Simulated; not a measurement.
## What a trial cell of Nb5N relaxes into

Method: DFT PBE, scalar-relativistic, plane waves, PAW. Cutoff 420 eV, Gaussian smearing, Γ-centred meshes. Cell and atoms relax first on a coarse mesh, the cell is then made exact in the group found at 0.06 to 0.08 Å, and last on a converged mesh; the steps can't lower the symmetry of their start. No spin polarisation.

This trial cell of Nb5N was written down by chemical analogy (I4/m, No. 87). Its size is a guess.

```
Nb N
1.0
    -3.30000    3.30000    2.07500
     3.30000   -3.30000    2.07500
     3.30000    3.30000   -2.07500
Nb N
5 1
Direct
  0.00000 0.00000 0.00000
  0.20000 0.60000 0.80000
  0.40000 0.20000 0.60000
  0.80000 0.40000 0.20000
  0.60000 0.80000 0.40000
  0.50000 0.50000 0.00000
```

Energies over the elements count from the elements' standard structures at the same level (N₂ as a molecule), with no fitted energy shifts.

Question: Describe the relaxed structure.

Answer: The symmetry stays I4/m (No. 87). The volume per atom grows by 7.8 %, from 15.1 to 16.2 Å³. The shortest distance goes from 2.08 Å (Nb–N) to 2.12 Å (Nb–N). The ratio c/a of the conventional cell changes by a factor of 1.11. Conventional cell: a = 6.540 Å, c = 4.555 Å. Around Nb on a site of symmetry 4/m lie 2 N at 2.28 Å, 4 Nb at 2.84 Å and 8 Nb at 3.11 Å; Nb on a site of symmetry m is surrounded by 1 N at 2.12 Å and 12 Nb at 2.84–3.11 Å; N is surrounded by 4 Nb at 2.12 Å and 2 Nb at 2.28 Å.

```cif
data_structure
_symmetry_space_group_name_H-M 'I4/m'
_symmetry_Int_Tables_number 87
_cell_length_a 6.5402
_cell_length_b 6.5402
_cell_length_c 4.5555
_cell_angle_alpha 90.000
_cell_angle_beta 90.000
_cell_angle_gamma 90.000
_cell_volume 194.86
loop_
_atom_site_label
_atom_site_type_symbol
_atom_site_symmetry_multiplicity
_atom_site_Wyckoff_symbol
_atom_site_fract_x
_atom_site_fract_y
_atom_site_fract_z
_atom_site_occupancy
Nb1 Nb 2 a 0.00000 0.00000 0.00000 1
Nb2 Nb 8 h 0.11149 0.30449 0.50000 1
N1 N 2 b 0.00000 0.00000 0.50000 1
```

Question: How does it come out in energy, and is it a metal?

Answer: The formation energy is −0.30 eV/atom. The gap on the 8×8×8 mesh of the 6-atom cell is 0 eV (a metal).

The last run used Gaussian smearing of 0.10 eV. Symmetry constrained the relaxation, so the result can be a saddle point. Another cell of the same search, in I4/mmm, lies 87 meV/atom lower, so this cell isn't the stable form at this level.

Wall times with 6 atoms in the input, where recorded: PBE single point, 24 s; PBE cell relaxation (3 runs), 42 s to 4.6 min each. They ran on one thread of Arm Neoverse V1. Launch command: `dft run input.yaml --threads 1 --pin off --max-ram 2560MiB --backend cpu --events-out ev --progress --plain --runs-dir out`. This isn't a like-for-like benchmark. The hosts were shared, so the times are rough. The program was a development build.
